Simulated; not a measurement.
**Settings compared: CsGaGeH**

Run with:

```bash
dft run input.yaml --threads 1 --pin off --max-ram 2560MiB --backend cpu --events-out ev --progress --plain --runs-dir out
```

Input:

```yaml
crystal:
  lattice:
    - [2.25957, 3.913685, 0.0]
    - [-2.25957, 3.913685, 0.0]
    - [0.0, 0.0, 5.441288]
  atoms:
    - { symbol: Ga, position: [0.6667, 0.6666, 0.5506] }
    - { symbol: Cs, position: [0.0, 0.0, 0.0] }
    - { symbol: Ge, position: [0.3333, 0.3334, 0.4463] }
    - { symbol: H, position: [0.6667, 0.6666, 0.883] }
  symmetry: { tolerance: 0.0003 }
kpoints:
  mp_grid: { grid: [5, 5, 4], shift: [0, 0, 0] }
magnetization:
  spin_polarized: false
scf:
  occupations: { method: fermi_dirac, width: 0.0308 }
hamiltonian:
  pseudopotentials: { kind: paw }
  xc: r2scan
basis:
  ecutwfc: 500
output:
  forces: true
  stress: true
  eigenvalues: true
```

Origin of the cell: a known structure type with other elements, at an estimated volume, so it need not be a known compound.

Output of this run (shortened):

```
Warning: the atoms were moved onto the symmetric positions of the space group found under crystal.symmetry.tolerance 3.0e-4 (fractional; no operation is sought that the atoms, as they stand i […]
Pseudopotentials: kind: paw
Pseudopotential: Ga, paw, valence charge 13, recommended cutoff 500 eV (meta_gga), Ga.paw
Pseudopotential: Cs, paw, valence charge 9, recommended cutoff 500 eV (meta_gga), Cs.paw
Pseudopotential: Ge, paw, valence charge 14, recommended cutoff 500 eV (meta_gga), Ge.paw
Pseudopotential: H, paw, valence charge 1, recommended cutoff 500 eV (meta_gga), H.paw
Functional definition: r2SCAN
  exchange = r2scan_x(k0 = k0, k1 = k1, a1 = a1)
  correlation = r2scan_c
Crystal: 4 atoms, lattice volume = 96.237 Å³
Basis set: ecut = 500 eV, 2425 PW (Γ), exchange–correlation on 144×144×160 points (64 copies of the dense FFT grid, shifted against one another)
[… 15 lines left out …]
Initial density: superposition of atomic densities (neutral atoms: chi_scale 0, normalization atom), corrected by the library's trained network
Functional: x = r2scan, c = r2scan; τ floored in thin density (d = 2e-4 eV/Å³)
SCF iter   1: F=—  HF=-13794.752346 eV  Δρ=5.71e-3  dr2=2.71e-2  dr2_τ=4.00e-3
SCF iter   2: F=—  HF=-13794.784711 eV  Δρ=5.40e-3  dr2=1.80e-2  dr2_τ=1.90e-4
SCF iter   3: F=—  HF=-13794.765464 eV  Δρ=1.28e-3  dr2=2.58e-3  dr2_τ=3.55e-5
SCF iter   4: F=—  HF=-13794.765360 eV  Δρ=4.22e-4  dr2=4.43e-4  dr2_τ=4.44e-6
SCF iter   5: F=—  HF=-13794.765308 eV  Δρ=2.39e-4  dr2=1.15e-4  dr2_τ=9.54e-7
SCF iter   6: F=—  HF=-13794.765314 eV  Δρ=1.27e-4  dr2=2.11e-5  dr2_τ=2.27e-7
SCF iter   7: F=—  HF=-13794.765309 eV  Δρ=4.35e-5  dr2=2.16e-6  dr2_τ=3.44e-8
SCF iter   8: F=—  HF=-13794.765310 eV  Δρ=9.16e-6  dr2=1.58e-7  dr2_τ=1.56e-9
SCF iter   9: F=-13794.765310 eV  HF=-13794.765310 eV  Δρ=2.84e-6  dr2=1.73e-8  dr2_τ=1.72e-10
SCF 1 converged in 9 iterations: F = -13794.765310 eV  dr2 = 1.73e-8
SCF converged after 9 iterations
Free energy (F): -13794.765310 eV
Harris-Foulkes:  -13794.765310 eV  (|F-HF|=3.99e-9)
Internal energy: -13794.741869 eV  (E = F + TS)
E sigma→0 (E₀):  -13794.753590 eV
Entropy (-TS):   -0.023441 eV (-5.860 meV/atom)
Fermi energy:    6.264779 eV
--- Per-component energies (eV) ---
  E_band       = -290.188801
  E_kinetic    = 381.724325
  E_local      = -5291.825509  (includes V_loc(G=0)·N_el)
  E_nonlocal   = 874.302864
  E_hartree    = 2386.934419
  E_xc         = -302.570868
  E_vxc        = -276.877513  (∫ρ·V_xc dr)
  E_paw        = -9128.643175  (= ΣΔE_a)
  E_vpaw       = -765.408216  (= ΣTr[D̂ρ^β])
  E_aug_tail   = -0.000407  (compensation charges beyond the density's cutoff)
  E_vtau       = 14.024991  (kinetic-family band-sum trace: ∫τ·v_τ [+ j·A + Jᵃ·Aᵃ] dr)
  E_ewald      = -2712.974562
  E_core_change = -1.688956  (= ΣΔE_core)
  E_smearing   = -0.023441  (= −TS)
  Σ components = -13794.765310   (vs F -13794.765310, Δ=0.00e0)
--- Forces (eV/Å), atoms counted from 1 ---
  atom   1  Ga     0.000000     0.000000     0.544946
  atom   2  Cs     0.000000    -0.000000     0.269673
  atom   3  Ge     0.000000    -0.000000     0.502249
  atom   4  H     -0.000000    -0.000000    -1.316903
  max |Σ_I F_I| component: 3.46e-5 eV/Å
--- Stress (GPa, compression-positive) ---
       -0.319472       0.000000       0.000000
        0.000000      -0.319472       0.000000
        0.000000       0.000000       0.035404
  P = ⅓ Tr σ = -0.2012 GPa (-2.012 kbar)
```

The same input was run again with these changes:

1. `crystal.symmetry` { tolerance: 0.0003 } → { detect: false }
2. `scf.occupations.width` 0.0308 → default; `scf.occupations.method` fermi_dirac → tetrahedron_uncorrected
3. `scf.occupations.width` 0.0308 → 0.3; `scf.mixing.algorithm` default → broyden; `scf.mixing.beta` default → 0.05; `scf.mixing.ndim` default → 16; `scf.initial_density.chi_scale` default → 0.0
4. `scf.mixing.preconditioner` default → local_kerker

| run | end | SCF iterations | P (GPa) | max force component (eV/Å) | moment (μB) | ΔE(σ→0) (meV/atom) |
| --- | --- | --- | --- | --- | --- | --- |
| base | converged | 9 | -0.20 | 1.317 | – | 0 |
| 1 | converged | 9 | -0.20 | 1.317 | – | 0.00 |
| 2 | converged | 9 | 0.01 | 1.329 | – | 8.79 |
| 3 | converged | 22 | 0.13 | 1.297 | – | -32.37 |
| 4 | converged | 8 | -0.20 | 1.317 | – | 0.00 |

Energies are compared only where functional, datasets, charge and starting cell are the same.

Not properties of the system: run 3 (too coarse or loose: `scf.occupations.width` = 0.3).

Caveats of the base run: no moments, though an odd count or open d shells may carry them; the k mesh is coarse if the cell is a metal.

Run 3: wide smearing.

Time of the base run: 7.2 s on 1 thread of Intel(R) Xeon(R) 6975P-C (Granite Rapids), with other jobs on the host, peak memory 0.61 GiB, from the program's own first density.
